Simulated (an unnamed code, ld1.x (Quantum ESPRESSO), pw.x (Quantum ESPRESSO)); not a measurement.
Equation-of-state test of one ultrasoft potential (magnesium)

ld1.x (Quantum ESPRESSO) 7.5 input, shortened:

```
&input
   title='Mg', zed=12., rel=1, dft='PBE', iswitch=3,
   config='[Ne] 3s2 3p0 3d-2'
 /
 &inputp
   pseudotype=3, tm=.true., lloc=-1, rcloc=2.35,
   nlcc=.true., new_core_ps=.true., rcore=1.25,
   which_augfun='PSQ', rmatch_augfun=1.95
 /
6
3S  1  0   2.00   0.00  1.90  2.35  0.0
3S  1  0   0.00   3.05  1.90  2.35  0.0
3P  2  1   0.00   0.00  1.85  2.35  0.0
3P  2  1   0.00   0.45  1.85  2.35  0.0
3D  3  2  -2.00  -0.10  1.95  2.45  0.0
3D  3  2  -2.00   0.60  1.95  2.45  0.0
 &test
   configts(1)='3s2 3p0'
 /
```

Crystal test: fcc Mg in pw.x 7.5, no spin, 13³ k-points, Fermi–Dirac smearing 0.01 Ry, cutoffs 40/320 Ry. The reference is all-electron LAPW (unnamed code) with the same functional, mesh and smearing; V0 and B0 come from Birch–Murnaghan fits to the pressures at five volumes. Errors are pseudo minus all-electron; Δ is the rms difference of the E(V) curves that follow from these fits, minima aligned, over ±6 % about the mean V0. Mesh and smearing are coarse, so the numbers serve the comparison and aren't converged zero-temperature values; the lattice is a test structure that the element need not adopt.

All-electron: a0 = 4.524 Å (V0 = 23.15 Å³/atom), B0 = 35.0 GPa.

**Question.** How far does the potential miss the all-electron equation of state?

**Answer.** mean pressure error (GPa): -0.01; a0 (Å): 4.524; a0 error (%): -0.01; B0 error (%): +0.5; Δ (meV/atom): 0.0.

| V (Å³/atom) | P all-electron (GPa) | P pseudo (GPa) |
| --- | --- | --- |
| 22.038 | 1.91 | 1.91 |
| 22.618 | 0.86 | 0.85 |
| 23.198 | -0.07 | -0.08 |
| 23.778 | -0.88 | -0.90 |
| 24.358 | -1.60 | -1.62 |

**Question.** At the middle volume, how do free energy and pressure move when the wave cutoff is lowered (ecutrho held at 320 Ry)?

**Answer.**

```tsv
cutoff (Ry)	shift of F (meV/atom)	shift of P (GPa)
18	+0.5	+0.01
24	+0.2	+0.00
32	+0.1	+0.00
```

The run at the middle volume (84 k-points, 5 iterations) took about 5.6 s on one core of a shared host (Neoverse-V1, 32 threads, 247 GiB, load 25).
